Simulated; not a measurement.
Theory: DFT PBE, scalar-relativistic, plane waves, PAW. Each cell gets a short relaxation within its symmetry: 420 eV, a coarse mesh through Γ, smearing of 0.2 eV, at most 16 steps to 0.08 eV/Å and 0.8 GPa. No spin polarisation. Energies are free energies per atom, good to about 0.1 eV/atom between metallic cells, end volumes are rough, and groups of ends are read at 0.1 Å.

Two unrelaxed guesses for RbAg4:

A.

```xyz
5
Lattice="5.0638 0.0000 0.0000 0.0000 5.0638 0.0000 0.0000 0.0000 5.0638" Properties=species:S:1:pos:R:3 pbc="T T T"
Rb    2.5319    2.5319    2.5319
Ag    2.5319    0.0000    0.0000
Ag    0.0000    2.5319    0.0000
Ag    0.0000    0.0000    2.5319
Ag    0.0000    0.0000    0.0000
```

B.

```xyz
5
Lattice="4.8958 0.0000 0.0000 -2.4479 4.2398 0.0000 0.0000 0.0000 7.3102" Properties=species:S:1:pos:R:3 pbc="T T T"
Rb    2.4479    1.4133    2.5483
Ag    0.0000    2.8266    6.7105
Ag   -1.3063    3.5808    4.5539
Ag    0.0000    1.3182    4.5539
Ag    1.3063    3.5808    4.5539
```

**Question.** Does the order of the two change on relaxation?

**Answer.** As given, A is lower by 0.63 eV/atom. Relaxed, B is lower by 0.23 eV/atom, so the order turns round. A goes from Pm-3m at 26.0 Å³/atom to Pm-3m at 29.6 Å³/atom and gains 0.08 eV/atom. B goes from P3m1 at 30.3 Å³/atom to P-6m2 at 26.9 Å³/atom and gains 0.94 eV/atom. The closest pair in A goes from Ag–Ag at 2.53 Å to Ag–Ag at 2.64 Å. The closest pair in B goes from Ag–Ag at 2.28 Å to Ag–Ag at 2.85 Å. At the end: counting all near atoms (those within 1.25 times the shortest distance at each site; a plus sign parts nearer from farther groups; a slash parts the counts of unlike sites), A has Rb 12+8, Ag 2/6 and B has Rb 3+12, Ag 6/6+3.

Cost: of two of the runs behind this (PBE cell relaxation; inputs of 5 atoms), the shorter needed 6.7 s of wall time and the longer 88 s, on one thread of Intel Xeon Platinum 8259CL (Skylake/Cascade Lake). Launch command: `dft run input.yaml --threads 1 --pin off --max-ram 2560MiB --backend cpu --events-out ev --progress --plain --runs-dir out`. The hosts were shared, so the times are rough. The program was a development build.
